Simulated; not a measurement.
Fe2PbO under compression: one row to predict

The structure comes from a generated guess, relaxed at this level; another structure or a mixture of phases may lie lower.

Level of theory: DFT PBE, scalar-relativistic, plane waves, PAW. Plane waves to 420 eV, a 10×10×8 mesh through Γ for the 4-atom cell and 0.10 eV Gaussian smearing; collinear spin.

Space group P4/mmm (No. 123). a = 3.759 Å, b = 3.759 Å, c = 4.547 Å, α = 90.00°, β = 90.00°, γ = 90.00°
```
atom  site  symmetry       x       y       z
  Fe    2f      mmm. 0.0000  0.5000  0.0000
  Pb    1d     4/mmm  0.5000  0.5000  0.5000
   O    1a     4/mmm  0.0000  0.0000  0.0000
```

The cell was set to several volumes, with shape and atoms relaxed at each where symmetry leaves them free. Pressure is positive in compression, and energies count from the lowest row. No row has a gap on its mesh.

```csv
row,V (Å³/atom),P (GPa),ΔE (meV/atom),largest moment (μB)
1,14.133,13.12,69.3,1.90
2,14.615,?,?,?
3,15.097,5.48,15.4,2.04
4,15.579,2.53,3.6,2.10
5,16.061,0.01,0.0,2.15
6,16.542,-2.06,3.2,2.20
7,17.024,-3.72,11.9,2.25
8,17.667,-5.46,30.5,2.30
```

Question: Find B = −V·ΔP/ΔV from rows 4 and 6 and from rows 1 and 3, and from the two its slope B′ and its value B0 at zero pressure.

Answer: Rows 4 and 6 give −(15.579 + 16.542)/2 × (-2.06 − (2.53))/(16.542 − 15.579) = 76.6 GPa at a mean pressure of 0.23 GPa. Rows 1 and 3 give −(14.133 + 15.097)/2 × (5.48 − (13.12))/(15.097 − 14.133) = 115.8 GPa at a mean pressure of 9.30 GPa. So B′ = (115.8 − 76.6)/(9.30 − (0.23)) = 4.32 and B0 = 76.6 − 4.32 × (0.23) = 75.6 GPa. A third-order Birch–Murnaghan fit to all the energies gives B0 = 73.8 GPa and B′ = 5.0.

Question: Estimate the pressure and energy of row 2.

Answer: From row 5, V0 = 16.061 × (1 + (0.01)/75.6) = 16.063 Å³/atom. Murnaghan's form P = (B0/B′)·[(V0/V)^B′ − 1] gives (75.6/4.32) × [(16.063/14.615)^4.32 − 1] = 8.82 GPa; the computed pressure is 8.91 GPa, so the estimate is off by -0.09 GPa. The work of compression from row 3, with the mean of the two pressures, gives ΔE = 15.4 + (8.82 + 5.48)/2 × (15.097 − 14.615)/160.2 × 1000 = 36.9 meV/atom (1 eV/Å³ = 160.2 GPa); the computed value is 36.5 meV/atom. Its largest moment is 1.97 μB.

These runs have no spin–orbit coupling, which can matter for Pb. No Hubbard U is applied to the 3d shell of Fe. The magnetic state reached may not be the lowest. All volumes keep the k mesh of the relaxed cell. The moments change along the series, which bends the curve. A later test with randomly moved atoms came back to the same energy, though modes that don't fit the test's cell weren't probed.

Wall time of the runs with 4 atoms in the input, where recorded: PBE fixed-volume relaxation (7 runs), 54 to 63 s each; PBE cell relaxation (2 runs), 59 to 64 s each. They ran on one thread of AMD EPYC 9R45 (Zen 5). Launch command: `dft run input.yaml --threads 1 --pin off --max-ram 2560MiB --backend cpu --events-out ev --progress --plain --runs-dir out`. Each time covers all that its run computed. The hosts were shared, and the program was a development build.
